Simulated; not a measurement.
Level of theory: DFT PBE, scalar-relativistic, plane waves, PAW. Several structures of Ti2Te2Pt were relaxed, and the powder pattern of one of them was computed from 10° to 70° in 2θ (λ = 1.5406 Å; lines under 1 % are left out).

Cu Kα1 powder pattern (kinematic, no thermal factors).
2θ (°) (relative intensity): 16.05 (1), 26.16 (100), 32.41 (38), 35.96 (87), 45.01 (24), 49.18 (70), 54.13 (14), 58.91 (22), 64.64 (15), 66.71 (8), 67.87 (4)

Problem. Which structure gives it?
A.

```
Ti Te Pt
1.0
     4.99098    0.00000    0.00000
    -2.49549    4.32232    0.00000
     0.00000    0.00000    5.51951
Ti Te Pt
2 2 1
Direct
  0.33333 0.66667 0.50000
  0.66667 0.33333 0.50000
  0.33333 0.66667 0.00000
  0.66667 0.33333 0.00000
  0.00000 0.00000 0.50000
```

B.

```
Ti Te Pt
1.0
     4.35516    0.00000    0.00000
    -2.17758    3.77168    0.00000
     0.00000    0.00000    7.79118
Ti Te Pt
2 2 1
Direct
  0.66667 0.33333 0.11764
  0.33333 0.66667 0.88236
  0.33333 0.66667 0.28098
  0.66667 0.33333 0.71902
  0.00000 0.00000 0.00000
```

C.

```
Ti Te Pt
1.0
     3.81085    0.00000    0.00000
     0.00000    3.81085    0.00000
     0.00000    0.00000    7.67104
Ti Te Pt
2 2 1
Direct
  0.50000 0.00000 0.50000
  0.00000 0.50000 0.50000
  0.50000 0.50000 0.77715
  0.50000 0.50000 0.22285
  0.00000 0.00000 0.00000
```

Solution. A. Its strongest line, at 2θ = 26.16°, has d = λ/(2 sin θ) = 3.403 Å and is the (1 0 1) reflection of the conventional P6/mmm cell with a = 4.991 Å, c = 5.520 Å. The others have their strongest lines at 33.0° (B); 33.1° (C).

The cells needn't be stable.
